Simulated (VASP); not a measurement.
## A VASP 6.6.1 relaxation on CuCl

INCAR

```
PREC = Accurate
LDAUTYPE = 2
GGA = PE
ENCUT = 600
EDIFFG = -5E-3
EDIFF = 1E-7
ISIF = 3
NBANDS = 16
LDAUU = 4 4 4
SIGMA = 0.02
LASPH = .TRUE.
NSW = 30
LDAU = .TRUE.
NELM = 76
LCHARG = .FALSE.
IBRION = 2
LWAVE = .FALSE.
LDAUL = 2 2 2
ISMEAR = -1
LREAL = .FALSE.
```

KPOINTS

```
KPOINTS created by Atomic Simulation Environment
0
Gamma
8 8 8
0 0 0
```

POSCAR

```
Cu Cl
 1.0000000000000000
     0.0000000000000000    2.3824619999999999    2.3824619999999999
     2.3824619999999999    0.0000000000000000    2.3824619999999999
     2.3824619999999999    2.3824619999999999    0.0000000000000000
 Cu  Cl
   1   1
Cartesian
  0.0000000000000000  0.0000000000000000  0.0000000000000000
  2.3824619999999999  2.3824619999999999  2.3824619999999999
```

The recommended PBE PAW datasets give the neutral cell 18 valence electrons.

Command

```
mpirun -np 1 vasp_std
```

Q: Predict the outcome of this run.

A: It converged. Results: relaxed cell vector lengths 3.639, 3.639, 3.639 Å; relaxed cell volume 34.06 Å³.

OSZICAR

```
N       E                     dE             d eps       ncg     rms          rms(c)
DAV:   1     0.121637600988E+03    0.12164E+03   -0.96366E+03   944   0.179E+03
DAV:   2     0.403130073184E+01   -0.11761E+03   -0.10644E+03  1048   0.305E+02
DAV:   3    -0.455601162354E+01   -0.85873E+01   -0.82915E+01  1096   0.825E+01
DAV:   4    -0.471928951598E+01   -0.16328E+00   -0.16308E+00  1184   0.107E+01
DAV:   5    -0.472370025504E+01   -0.44107E-02   -0.44105E-02  1200   0.195E+00    0.895E+00
DAV:   6    -0.465842601377E+01    0.65274E-01   -0.16406E-01  1288   0.142E+01    0.510E+00
DAV:   7    -0.465631405875E+01    0.21120E-02   -0.16778E-01  1184   0.896E+00    0.236E+00
DAV:   8    -0.465152482141E+01    0.47892E-02   -0.18495E-02  1208   0.486E+00    0.516E-01
DAV:   9    -0.465127135913E+01    0.25346E-03   -0.21984E-03  1448   0.457E-01    0.189E-01
DAV:  10    -0.465128532387E+01   -0.13965E-04   -0.93005E-05  1080   0.885E-02    0.215E-01
...
   4 F= -.50366496E+01 E0= -.50366496E+01  d E =-.385348E+00
       N       E                     dE             d eps       ncg     rms          rms(c)
DAV:   1    -0.503701846196E+01   -0.36888E-03   -0.63593E-03   928   0.161E+00    0.147E-01
DAV:   2    -0.503672009294E+01    0.29837E-03   -0.20458E-03   928   0.119E+00    0.313E-02
DAV:   3    -0.503666881539E+01    0.51278E-04   -0.20824E-04  1000   0.441E-01    0.232E-02
DAV:   4    -0.503666209244E+01    0.67230E-05   -0.25430E-05  1432   0.554E-02    0.119E-02
DAV:   5    -0.503666175458E+01    0.33785E-06   -0.23365E-06  1544   0.369E-02    0.349E-03
DAV:   6    -0.503666150028E+01    0.25430E-06   -0.60645E-07  1360   0.877E-03    0.136E-03
DAV:   7    -0.503666146523E+01    0.35049E-07   -0.30955E-08   512   0.174E-03
   5 F= -.50366615E+01 E0= -.50366615E+01  d E =-.119051E-04
```

Standard output (part)

```
POSCAR found type information on POSCAR CuCl
 POSCAR found :  2 types and       2 ions
 LDA part: xc-table for (Slater+PW92), standard interpolation
 POSCAR, INCAR and KPOINTS ok, starting setup
 WAVECAR not read
 entering main loop
 curvature:   0.00 expect dE= 0.000E+00 dE for cont linesearch  0.000E+00
 search vector abs. value=  0.101E+01
 bond charge predicted
 trial-energy change:   -0.380919  1 .order   -0.462705   -1.007545    0.082136
 bond charge predicted
 curvature:  -0.27 expect dE=-0.218E-04 dE for cont linesearch -0.218E-04
 ZBRENT: interpolating
 opt :   0.8931  next Energy=    -5.036668 (dE=-0.385E+00)
 bond charge predicted
 curvature:  -0.69 expect dE=-0.149E-04 dE for cont linesearch -0.149E-04
 ZBRENT: accuracy reached
 search vector abs. value=  0.217E-04
 bond charge predicted
 reached required accuracy - stopping structural energy minimisation
```

| ionic step | ΔE (meV/atom) | volume (Å³) | largest force (eV/Å) | pressure (GPa) | electronic steps |
| --- | --- | --- | --- | --- | --- |
| 1 | 0.0 | 27.05 | 0.000 | 22.10 | 17 |
| 2 | -190.5 | 35.03 | 0.000 | -1.39 | 11 |
| 3 | -192.7 | 33.96 | 0.000 | 0.16 | 10 |
| 4 | -192.7 | 34.11 | 0.000 | -0.08 | 9 |
| 5 | -192.7 | 34.06 | 0.000 | -0.01 | 7 |

One setting is odd (wrong count of Hubbard values), but here it hardly changes the result.

On sound settings the PBE relaxation ends at 33.92 Å³.

The VASP run behind this (2 atoms in its input) took 69 s of wall time on one MPI rank of Intel Xeon Platinum 8488C. The host was shared, so the time is rough.
